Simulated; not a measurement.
CrN: frozen-core PAW against all-electron methods

```
CELL_PARAMETERS angstrom
0.00000 2.07311 2.07311
2.07311 0.00000 2.07311
2.07311 2.07311 0.00000
ATOMIC_POSITIONS crystal
Cr 0.00000 0.00000 0.00000
N 0.50000 0.50000 0.50000
```

Atom numbers follow the list: Cr1, N2.

The structure comes from a relaxation in the same program, started in the rocksalt type, and has space group Fm-3m. Whether it is a known phase or the ground state wasn't checked.

Other magnetic orders may lie lower; this is the state that the run reached.

All numbers are computed: DFT, PBE, PAW with the program's default frozen-core files, scalar-relativistic; DFT, PBE, all-electron PAW with datasets made for the crystal, scalar-relativistic; DFT, PBE, all-electron LAPW, scalar-relativistic.

For PAW: a Γ-centred 13×13×13 k mesh, Fermi–Dirac smearing of 0.08 eV, cutoff 420 eV, spin-polarised from start moments Cr1 3 μB. The crystal-made all-electron datasets (AE datasets) take a cutoff of 420 eV at this cell. LAPW targets a basis error of 1 meV/atom. The runs share mesh, smearing and spin set-up. Plane-wave (PAW) pressures include the program's estimate of the Pulay term.

Stress and pressure are positive in compression.

Levels count from the Fermi level.

| quantity | PAW | AE datasets | LAPW |
| --- | --- | --- | --- |
| pressure (GPa) | 0.00 | 0.24 | 0.24 |
| moment of the cell (μB) | ? | 2.482 | 2.482 |
| highest filled spin-up level at L (eV) | -0.766 | -0.769 | -0.769 |
| lowest empty spin-up level at L (eV) | 0.206 | 0.202 | 0.202 |
| highest filled spin-up level at X (eV) | ? | -0.367 | -0.367 |
| lowest empty spin-up level at X (eV) | 1.529 | 1.557 | 1.557 |
| highest filled spin-up level at K (eV) | ? | -0.080 | -0.080 |
| lowest empty spin-up level at K (eV) | 1.535 | 1.559 | 1.559 |

Q: Give the missing entry: row "highest filled spin-up level at K (eV)", column "PAW".

A: -0.073.

Q: Give the missing entry: row "moment of the cell (μB)", column "PAW".

A: 2.466.

Q: Give the missing entry: row "highest filled spin-up level at X (eV)", column "PAW".

A: -0.358.

Time and hardware: 3 timed runs behind this (inputs of 2 atoms) needed 19 to 39 s of wall time each, on one thread (processor not recorded). The program was a development build.
